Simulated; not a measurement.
What DFT gives for Li3Pb

```
CELL_PARAMETERS angstrom
5.01652 0.00000 0.00000
0.00000 5.01652 0.00000
0.00000 0.00000 5.01652
ATOMIC_POSITIONS crystal
Pb 0.00000 0.00000 0.00000
Pb 0.50000 0.50000 0.50000
Li 0.25000 0.00000 0.50000
Li 0.50000 0.75000 0.00000
Li 0.75000 0.00000 0.50000
Li 0.50000 0.25000 0.00000
Li 0.00000 0.50000 0.75000
Li 0.00000 0.50000 0.25000
```

Single point with PBE, no spin polarisation. Cutoff 420 eV, PAW datasets, 5×5×5 Γ-centred k mesh, cold filling (width 0.0435 eV).

- Charges: Bader charges in e: Li +0.80, Pb -2.41. In the mean Li gives up most and Pb takes most.
- Stress: The pressure is 7.4 GPa (compression positive), so with the atoms held at these fractions the cell would first expand.
- Contacts: Li–Li at 2.51 Å: least valence density 0.07 e/Å³ and ELF 0.08 there. Pb–Li at 2.80 Å: least valence density 0.10 e/Å³ and ELF 0.08 there. These are pseudo-fields; inside the PAW spheres they differ from the all-electron ones.
- Electronic structure: It is a metal, with about 3.7 states/eV a cell as the mean within 0.25 eV of the Fermi level, mostly Pb p (82 %).

Origin: a known structure type with other elements, at an estimated volume, so it need not be a known compound.

Time and hardware: the run behind this (8 atoms in its input) took 65 s (wall time) on one thread (processor not recorded). The program was a development build.
